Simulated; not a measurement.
**PtRh: the effect of target pressure**

Crystal: PtRh.

```
Rh Pt
1.0
     0.00000    2.43486    2.43486
     2.43486    0.00000    2.43486
     2.43486    2.43486    0.00000
Rh Pt
1 1
Direct
  0.50000 0.50000 0.50000
  0.00000 0.00000 0.00000
```

The cell was built by a generator and needn't be a form met in nature.

Alike in all runs:

- Program: an electronic-structure code
- Task: relaxation of cell and atoms
- Functional: PBE
- Potentials or basis: built-in PAW
- Cutoff: 420 eV (not typed: the program's choice for these potentials)
- k mesh: 9 × 9 × 9
- Occupations: fermi-dirac, width 0.05 eV
- Spin: no spin polarisation

Each run relaxes the cell or the atoms first.

```tsv
target pressure	target pressure	relaxed volume (Å³/atom)
10 GPa	10 GPa	16.45
20 GPa	20 GPa	15.82
30 GPa	30 GPa	?
```

Task: What does the run with target pressure 30 GPa give?

Result: Relaxed volume 15.31 Å³/atom.

Caveats: the plane-wave basis is chosen anew once the cell has moved, so the energies of steps on either side of that aren't comparable.

Cost: 3 timed runs behind this (PBE cell relaxation; inputs of 2 atoms) took 4 to 4.7 s of wall time each, on 2 threads of Arm Neoverse V1. The hosts were shared, so the times are rough. The program was a development build.
